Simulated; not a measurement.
Method: DFT PBE, scalar-relativistic, plane waves, PAW. All cells share a 420 eV cutoff and Γ-centred k meshes spaced about 0.3 Å⁻¹ or finer (0.25 for metals, 2π included). No spin polarisation.

Relaxed structures of W2Cl3, with energies over the first row. Coordination counts Cl atoms around W (those within 1.25 times the shortest such distance or 1.15 times the sum of covalent radii; the shortest distance is added where it is long for a bond; a slash parts the counts of unlike sites).

| # | form | sites | V (Å³/atom) | coordination | ΔE (meV/atom) |
| --- | --- | --- | --- | --- | --- |
| 1 | P-3m1 | W 2d; Cl 2d, 1a | 20.0 | W 3 | 0 |
| 2 | P6_3/mmc | W 4f; Cl 4f, 2c | 19.9 | W 4 | 291 |

A further structure, relaxed alike:

```
W Cl
1.0
     6.94080    0.00000    0.00000
    -3.47040    6.01091    0.00000
     0.00000    0.00000    7.36255
W Cl
4 6
Direct
  0.79776 0.20224 0.00000
  0.79776 0.59551 0.00000
  0.40449 0.20224 0.00000
  0.00000 0.00000 0.00000
  0.50141 0.49859 0.77848
  0.50141 0.00281 0.77848
  0.99719 0.49859 0.77848
  0.50141 0.49859 0.22152
  0.50141 0.00281 0.22152
  0.99719 0.49859 0.22152
```

Q: Place it among the others.

A: It falls between rows 1 and 2, 235 meV/atom above row 1, with space group P-6m2 (No. 187) and 30.7 Å³/atom. Counting Cl atoms around W, this cell has W 4/12 from 3.8 Å and row 1 has W 3. Around W on a site of symmetry mm2 lie 1 W at 2.43 Å, 4 Cl at 2.44 Å and 2 W at 2.73 Å; W on a site of symmetry -6m2 is surrounded by 3 W at 2.43 Å; Cl is surrounded by 2 W at 2.44 Å.

No dispersion correction is applied, so the spacing and binding between layers, chains or molecules are poorly described (P-3m1, P-6m2, P6_3/mmc), and this can change margins and order among such cells. Spin–orbit coupling, which can matter for W, is left out. In P-3m1 an odd number of electrons in the primitive cell allows no gap without spin; a larger cell or a magnetic state could open one. A magnetic state wasn't ruled out in cells without spin, among them P-3m1. Row 1 has imaginary phonons (to 126i cm⁻¹), so it is a saddle point at this level. Other cells relaxed within their symmetry can be saddle points.

Wall time of the runs, where recorded: PBE cell relaxation (3 runs, 5 to 10 atoms), 83 s to 4.9 min each on one thread; PBE phonon run, 8.3 min on 3 threads. They ran on Intel Xeon at 2.7 GHz. Launch command of the longest: `dft run input.yaml --threads 3 --pin off --max-ram 7680MiB --backend cpu --events-out ev --progress --plain --runs-dir out`. This isn't a like-for-like benchmark. The hosts were shared with other jobs. The program was a development build.
